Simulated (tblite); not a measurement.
# How the settings of tblite move a run on HfSeO

Simulated with tblite 0.8.0. This is a test of settings. The cell was built from a prototype and was relaxed with r2SCAN in plane waves (unnamed code). It may be hypothetical. It is a single sheet, repeated along a and b, with vacuum along c. All runs are without spin polarisation.

In-plane lattice: a = 3.454 Å, b = 3.454 Å, γ = 120.0°; thickness between the outer nuclei 2.52 Å. Around Hf lie 3 O at 2.15 Å and 3 Se at 2.64 Å; around O lie 3 Hf at 2.15 Å; around Se lie 3 Hf at 2.64 Å.

The base run uses GFN2-xTB on a cluster of 27 atoms.

```python
import json
from ase import Atoms
from ase.build import make_supercell
from ase.units import Bohr, GPa, Hartree
from tblite.interface import Calculator

atoms = Atoms(['Hf', 'O', 'Se'],
              cell=[[3.45389323, 0.0, 0.0], [-1.72694662, 2.99115928, 0.0], [0.0, 0.0, 30.04168942]],
              scaled_positions=[[0.0, 0.0, 0.309873846], [0.333333333, 0.666666667, 0.336443763], [0.666666667, 0.333333333, 0.252433444]],
              pbc=True)
cluster = make_supercell(atoms, [[3, 0, 0], [0, 3, 0], [0, 0, 1]])
calc = Calculator('GFN2-xTB', cluster.numbers, cluster.positions / Bohr, lattice=cluster.cell[:] / Bohr, periodic=cluster.pbc)
calc.set('temperature', 0.02 / Hartree)
calc.set('max-iter', 150)
res = calc.singlepoint()
levels = res.get('orbital-energies') * Hartree
nv = round(res.get('orbital-occupations').sum() / 2)
cells = len(cluster) // len(atoms)
out = {'energy_per_cell': res.get('energy') * Hartree / cells, 'homo': levels[nv - 1], 'lumo': levels[nv],
       'stress': (-res.get('virial') * Hartree / cluster.get_volume() / GPa).tolist(), 'charges': res.get('charges')[:len(atoms)].tolist(), 'electrons': 2 * nv / cells}
json.dump(out, open('results.json', 'w'))
for key, value in out.items():
    print(key, value)
```

Command: `python run.py`. It took 2.3 s on 1 thread of Arm Neoverse N1, on a shared host, peak memory 0.095 GiB.

It converged with a gap of 0.24 eV. xTB was fitted to molecules, so gaps, charges and pressures of solids can be far off.

Each further run moved one setting: temperature (electronic temperature in eV); mixer-damping (damping of the charge mixer); max-iter (limit on cycles); cluster (size of the cluster in conventional cells). Changes are from the base run, which isn't itself converged in every setting; energies of another Hamiltonian, functional, basis or charge aren't compared, and those at a high electronic temperature are mostly its entropy term.

```csv
setting,how it ended,gap change (eV),energy change (meV/atom),pressure change (GPa),time (s)
temperature = 0.001,converged,0.00,0.0,–,2.5
mixer-damping = 0.7,converged,0.00,0.0,–,2.5
temperature = 0.3,converged,0.37,-112.0,–,2.5
max-iter = 5 (poor on purpose),not converged,–,–,–,1.9
cluster = 1x1x1 (poor on purpose),converged,0.45,2068.0,–,1.3
cluster = 4x4x1,converged,0.08,-179.6,–,5
```

temperature = 0.001 changes nothing that matters here. mixer-damping = 0.7 changes nothing that matters here. With max-iter = 5 the cycle ended unconverged.

The end of the log, shortened, for max-iter = 5:

```
------------------------------------------------------------
  cycle        total energy    energy error   density error
------------------------------------------------------------
      1     -73.90789639331  -7.4006133E+01   6.8445016E-01
      2     -29.70827429958   4.4199622E+01   1.5022300E+00
      3     -73.31730327864  -4.3609029E+01   9.5332095E-01
      4     -78.36497157433  -5.0476683E+00   9.6924298E-01
      5     -66.59785171658   1.1767120E+01   5.7725300E-01
------------------------------------------------------------
 total:                                   0.752 sec
tblite.exceptions.TBLiteRuntimeError: SCF not converged in 5 cycles
```

No spin-orbit coupling is included; it can move band edges with weight on the heavy atoms by tenths of an eV.
